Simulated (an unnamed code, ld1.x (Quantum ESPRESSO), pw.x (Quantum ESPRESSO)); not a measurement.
# Equation-of-state test of one TM potential (P (Z = 15))

```json
{
  "Element": "P",
  "Generator": "ld1.x (Quantum ESPRESSO) 7.5",
  "Type": "norm-conserving Troullier–Martins (Kleinman–Bylander form)",
  "Functional": "PBE",
  "Relativity": "scalar-relativistic",
  "Frozen core": "[Ne]",
  "Valence charge": "5",
  "Reference configuration": "3s2 3p3",
  "Partial waves": "3s (bound): rc 1.25 bohr; 3p (bound): rc 2.05 bohr; 3d channel at -0.15 Ry: rc 1.60 bohr",
  "Local potential": "all-electron potential smoothed inside 1.75 bohr (lloc = -1)",
  "Core correction": "none"
}
```

Atomic tests: cutoffs needed: 45 Ry and 100 Ry (the cutoffs (Ry, on a coarse ladder) from which the occupation-weighted sum of valence levels, in a spherical-Bessel basis at the reference potential, stays within 10 and 1 mRy of its value at 400 Ry); ghost test: no extra level below or beside the all-electron valence levels (s, p, d, f tested) (spherical-Bessel basis up to 400 Ry, 20 bohr box); largest excitation error: +245 meV (all-electron minus pseudo) for 3s1 3p0, out of 7 test configurations.

Crystal test: bcc P in pw.x 7.5, no spin, 15³ k-points, Fermi–Dirac smearing 0.01 Ry, cutoffs 120/480 Ry. The reference is all-electron LAPW (unnamed code) with the same functional, mesh and smearing; V0 and B0 come from Birch–Murnaghan fits to the pressures at five volumes. Errors are pseudo minus all-electron; Δ is the rms difference of the E(V) curves that follow from these fits, minima aligned, over ±6 % about the mean V0. Mesh and smearing are coarse, so the numbers serve the comparison and aren't converged zero-temperature values; the lattice is a test structure that the element need not adopt.

```json
{"V (Å³/atom)": "13.593", "P all-electron (GPa)": "4.70", "P pseudo (GPa)": "4.35"}
{"V (Å³/atom)": "13.950", "P all-electron (GPa)": "1.90", "P pseudo (GPa)": "1.57"}
{"V (Å³/atom)": "14.308", "P all-electron (GPa)": "-0.58", "P pseudo (GPa)": "-0.90"}
{"V (Å³/atom)": "14.666", "P all-electron (GPa)": "-2.78", "P pseudo (GPa)": "-3.10"}
{"V (Å³/atom)": "15.023", "P all-electron (GPa)": "-4.74", "P pseudo (GPa)": "-5.05"}
```

All-electron: a0 = 3.052 Å (V0 = 14.22 Å³/atom), B0 = 95.6 GPa.

Pseudopotential: mean pressure error (GPa): -0.33; a0 (Å): 3.049; a0 error (%): -0.11; B0 error (%): +0.9; Δ (meV/atom): 1.0.

Problem. At the middle volume, how do free energy and pressure move when the wave cutoff is lowered (ecutrho kept at four times it)?

Solution.

```csv
cutoff (Ry),shift of F (meV/atom),shift of P (GPa)
54,+45.8,-0.44
72,+37.1,-0.74
96,+4.9,-0.52
```

The 8 pw.x runs together took about 2.3 min on one core of a shared server CPU.
